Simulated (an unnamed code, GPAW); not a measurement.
## A script for MgTe (PBE in single-zeta orbitals)

These are simulated results from GPAW 26.7.0, not measurements. The cell was built from a prototype and was relaxed with r2SCAN in plane waves (unnamed code). Not every such cell is a known phase. All runs are without spin polarisation.

Space group P6_3/mmc (No. 194), hexagonal; conventional cell a = 4.868 Å, c = 6.203 Å, 31.82 Å³ an atom. Around Mg lie 5 Te at 2.81–3.10 Å; around Te lie 5 Mg at 2.81–3.10 Å.

The basis is minimal: single zeta, one radial function for each shell that the log's basis lists. It describes the filled bands fairly and the empty ones poorly.

Input script:

```python
import json
from ase import Atoms
from gpaw import GPAW, PW, FermiDirac

atoms = Atoms(['Mg', 'Mg', 'Te', 'Te'],
              cell=[[4.867598, -0.0, -0.0], [-2.433799, 4.215464, -0.0], [-0.0, -0.0, 6.202654]],
              scaled_positions=[[0.333333, 0.666667, 0.25], [0.666667, 0.333333, 0.75], [0.666667, 0.333333, 0.25], [0.333333, 0.666667, 0.75]],
              pbc=True)
calc = GPAW(mode='lcao', basis='sz(dzp)', h=0.2, xc='PBE', kpts={'size': (6, 6, 4), 'gamma': True},
            occupations=FermiDirac(0.02), maxiter=100, legacy_gpaw=True, txt='gpaw.txt')
atoms.calc = calc
res = {'energy': atoms.get_potential_energy(force_consistent=True)}
res['electrons'] = calc.get_number_of_electrons()
res['k'] = calc.get_ibz_k_points().tolist()
res['levels'] = [calc.get_eigenvalues(kpt=i).tolist() for i in range(len(res['k']))]
points = [[0.0, 0.0, 0.0], [0.5, 0.0, 0.0], [0.333333, 0.333333, 0.0], [0.0, 0.0, 0.5], [0.5, 0.0, 0.5], [0.333333, 0.333333, 0.5]]
bands = calc.fixed_density(kpts=points, symmetry='off', txt='bands.txt')
res['points'] = [bands.get_eigenvalues(kpt=i).tolist() for i in range(len(points))]
json.dump(res, open('results.json', 'w'))
print('free energy (eV):', round(res['energy'], 5))
```

Command: `python run.py`.

The log gpaw.txt, trimmed of paths, versions and times, then the last line on the terminal. An iter line gives the energy in eV and the logarithms of the changes of orbitals (plane waves alone) and density (c: converged):

```
___ ___ ___ _ _ _
 |   |   |_  | | | |

 | | | | | . | | | |

 |__ |  _|___|_____|  26.7.0
 |___|_|

Input parameters:
  basis: sz(dzp)
  h: 0.2
  kpts: {gamma: True,
         size: (6, 6, 4)}
  maxiter: 100
  mode: lcao
  occupations: {fixmagmom: False,
                name: fermi-dirac,
                width: 0.02}
  xc: PBE

System changes: positions, numbers, cell, pbc, initial_charges, initial_magmoms

Initialize ...

species:
  Mg:
    name:    Magnesium
    Z:       12.0
    valence: 10
    core:    2
    charge:  0.0  # [|e|]
    compensation charges:
      type: gauss
      rc: 0.33  # [Å]
      lmax: 2
    cutoffs:
      filter: 1.86  # [Å]
      core: 0.54  # [Å]
    projectors
    | kind |    occ | energy [eV] | rcut [Å] |

    |------|--------|-------------|----------|

    |   2s |  2.000 |     -79.840 |    1.090 |

    |   3s |  2.000 |      -4.705 |    1.090 |

    |   2p |  6.000 |     -46.613 |    1.085 |

    |   3p |  0.000 |      -1.330 |    1.085 |

    |    d |        |       0.000 |    1.037 |

    LCAO basis set for Mg:
      Name: sz(dzp)
      Number of radial functions: 4
      Number of spherical harmonics: 8
        l=0, rc=2.7969 Bohr: 2s-sz confined orbital
        l=0, rc=9.2344 Bohr: 3s-sz confined orbital
        l=1, rc=3.1406 Bohr: 2p-sz confined orbital
        l=1, rc=12.7188 Bohr: 3p-sz confined orbital
      Number of RI-basis functions 0

  Te:
    name:    Tellurium
    Z:       52.0
    valence: 6
    core:    46
    charge:  0.0  # [|e|]
    compensation charges:
      type: gauss
      rc: 0.36  # [Å]
      lmax: 2
    cutoffs:
      filter: 2.09  # [Å]
      core: 3.17  # [Å]
    projectors
    | kind |    occ | energy [eV] | rcut [Å] |

    |------|--------|-------------|----------|

    |   5s |  2.000 |     -15.089 |    1.180 |

    |   5p |  4.000 |      -5.955 |    1.196 |

    |    s |        |      12.123 |    1.180 |

    |    p |        |      21.256 |    1.196 |

    |    d |        |       0.000 |    1.238 |

    LCAO basis set for Te:
      Name: sz(dzp)
      Number of radial functions: 2
      Number of spherical harmonics: 4
        l=0, rc=6.2500 Bohr: 5s-sz confined orbital
        l=1, rc=8.0156 Bohr: 5p-sz confined orbital
      Number of RI-basis functions 0

Reference energy: -380480.656645  # eV

Spin-paired calculation

Convergence criteria:
 Maximum [total energy] change in last 3 cyles: 0.0005 eV / valence electron
 Maximum integral of absolute [dens]ity change: 0.0001 electrons / valence electron
 Maximum integral of absolute [eigenst]ate change: 4e-08 eV^2 / valence electron
 Maximum number of scf [iter]ations: 100
 (Square brackets indicate name in SCF output, whereas a 'c' in
 the SCF output indicates the quantity has converged.)

Symmetries present (total): 2

  ( 1  0  0)  (-1  0  0)
  ( 0  1  0)  ( 0 -1  0)
  ( 0  0  1)  ( 0  0 -1)

144 k-points: 6 x 6 x 4 Monkhorst-Pack grid + [1/12,1/12,1/8]
76 k-points in the irreducible part of the Brillouin zone
       k-points in crystal coordinates                weights
   0:     0.00000000    0.00000000    0.00000000          1/144
   1:     0.00000000    0.00000000    0.25000000          2/144
   2:     0.00000000    0.00000000    0.50000000          1/144
   3:     0.00000000    0.16666667   -0.25000000          2/144
   4:     0.00000000    0.16666667    0.00000000          2/144
   5:     0.00000000    0.16666667    0.25000000          2/144
   6:     0.00000000    0.16666667    0.50000000          2/144
   7:     0.00000000    0.33333333   -0.25000000          2/144
   8:     0.00000000    0.33333333    0.00000000          2/144
   9:     0.00000000    0.33333333    0.25000000          2/144
          ...
  75:     0.50000000    0.50000000    0.50000000          1/144

Wave functions: LCAO
  Diagonalizer: Serial LAPACK
  Atomic Correction: dense with blas
  Data-type: complex

Occupation numbers: Fermi-Dirac:
  width: 0.0200  # eV

Eigensolver
   LCAO using direct dense diagonalizer

Densities:
  Coarse grid: 20*20*32 grid
  Fine grid: 40*40*64 grid
  Total Charge: 0.000000

Density mixing:
  Method: separate
  Backend: msr1
  Linear mixing parameter: 0.05
  old densities: 10
  Width of damping distribution: 1.1
  Damping of long wavelength oscillations: 20

Hamiltonian:
  XC and Coulomb potentials evaluated on a 40*40*64 grid
  Using the PBE Exchange-Correlation functional
  Interpolation: tri-quintic (5. degree polynomial)
  Poisson solver: FastPoissonSolver using
    Stencil: 8*3+1=25 point O(h^6) finite-difference Laplacian
    FFT axes: [np.int64(0), np.int64(1), np.int64(2)]
    FST axes: []

XC parameters: PBE with 2 nearest neighbor stencil

Total number of cores used: 1

Number of atoms: 4
Number of atomic orbitals: 24
Number of bands in calculation: 24
Number of valence electrons: 32
Bands to converge: occupied
Positions:
   0 Mg    -0.000002    2.810311    1.550663    ( 0.0000,  0.0000,  0.0000)
   1 Mg     2.433801    1.405153    4.651991    ( 0.0000,  0.0000,  0.0000)
   2 Te     2.433801    1.405153    1.550663    ( 0.0000,  0.0000,  0.0000)
   3 Te    -0.000002    2.810311    4.651991    ( 0.0000,  0.0000,  0.0000)

Unit cell:
           periodic     x           y           z      points  spacing
  1. axis:    yes    4.867598   -0.000000   -0.000000    20     0.2108
  2. axis:    yes   -2.433799    4.215464   -0.000000    20     0.2108
  3. axis:    yes   -0.000000   -0.000000    6.202654    32     0.1938

  Lengths:   4.867598   4.867598   6.202654
  Angles:   90.000000  90.000000 119.999997

Effective grid spacing dv^(1/3) = 0.2150

iter:   1   -10.966896        c
iter:   2   -10.937657        c -1.28
iter:   3   -10.785238        c -1.31
iter:   4   -10.784007        c -2.11
iter:   5   -10.783595c       c -2.52
iter:   6   -10.783585c       c -3.66
iter:   7   -10.783582c       c -4.20c

Converged after 7 iterations.

Energy contributions relative to reference atoms: (reference = -380480.656645)

Kinetic:        +32.550884
Potential:      -28.573003
External:        +0.000000
XC:             -14.881692
Entropy (-ST):   -0.000000
Local:           +0.120230
SIC:             +0.000000
--------------------------
Free energy:    -10.783582
Extrapolated:   -10.783582

Showing only first 2 kpts
 Kpt  Band  Eigenvalues  Occupancy
  0    14      2.57563    2.00000
  0    15      3.49517    2.00000
  0    16      4.18122    0.00000
  0    17      5.05081    0.00000

  1    14      2.39051    2.00000
  1    15      2.39055    2.00000
  1    16      4.63134    0.00000
  1    17      6.32433    0.00000

Fermi level: 3.83743

Gap: 0.686 eV
Transition (v -> c):
  (s=0, k=0, n=15, [0.00, 0.00, 0.00]) -> (s=0, k=0, n=16, [0.00, 0.00, 0.00])
No difference between direct/indirect transitions

free energy (eV): -10.78358
```

The gap in the log is over the mesh alone; results.json adds the listed points. PBE in single-zeta orbitals gives a gap of 0.69 eV. On the same cell, plane-wave PBE (unnamed code, 6×6×4 k points and the special points) gives a gap of 0.65 eV and r2SCAN a gap of 1.18 eV; on shared hosts these took about 5.9 and 14 core-seconds on the 4-atom cell. Spin-orbit coupling, left out in all these runs, can cut or reorder the gap by tenths of an eV, up to about 1 eV with Pb or Bi.

No spin-orbit coupling is included; it can move band edges with weight on the heavy atoms by tenths of an eV.
